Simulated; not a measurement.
This input for LaPb₃ in the AuCu3-type structure was spoiled on purpose:

```yaml
crystal:
  lattice:
    - [4.9488815891, 0.0, 0.0]
    - [0.0, 4.9488815891, 0.0]
    - [0.0, 0.0, 4.9488815891]
  atoms:
    - { symbol: La, position: [0.0, 0.0, 0.0] }
    - { symbol: Pb, position: [0.0, 0.5, 0.5] }
    - { symbol: Pb, position: [0.5, 0.5, 0.0] }
    - { symbol: Pb, position: [0.5, 0.0, 0.5] }
basis:
  ecutwfc: "40 Ry/bohr"
  ecutrho_ratio: 4
kpoints:
  mp_grid: { grid: [8, 8, 8] }
hamiltonian:
  xc: r2scan
scf:
  occupations: { method: gaussian, width: 0.05 }
  max_iter: 75
output:
  forces: true
  stress: true
```

Launched as:
```sh
dft run input.yaml --threads 4 --pin off --max-ram 7168MiB --backend cpu --events-out ev --progress --plain --runs-dir out
```

Q: What is wrong with it?

A: A cutoff in the wrong unit. Against the sound input: basis.ecutwfc: 500 → "40 Ry/bohr" (the cap on iterations is only a precaution).

What the program printed:

```
Error: YAML parse error: error: line 12 column 12: unknown unit factor `Ry/bohr`
  --> <input>:12:12
   |
```

The input was refused before any iteration. Cost: 0.03 s on 4 threads of Intel(R) Xeon(R) Platinum 8259CL CPU @ 2.50GHz (Skylake/Cascade Lake) (shared host), peak memory 0.027 GiB. The run before the change (r²SCAN, 500 eV, 8×8×8 mesh) gave:

| run | P (GPa) | gap on the mesh (eV) | cell moment (μB) | largest force component (eV/Å) |
| --- | --- | --- | --- | --- |
| sound | 0.0 | metal | – | 0.000 |

The start was a prototype's sites filled with these elements; the Crystallography Open Database holds the compound in this structure.
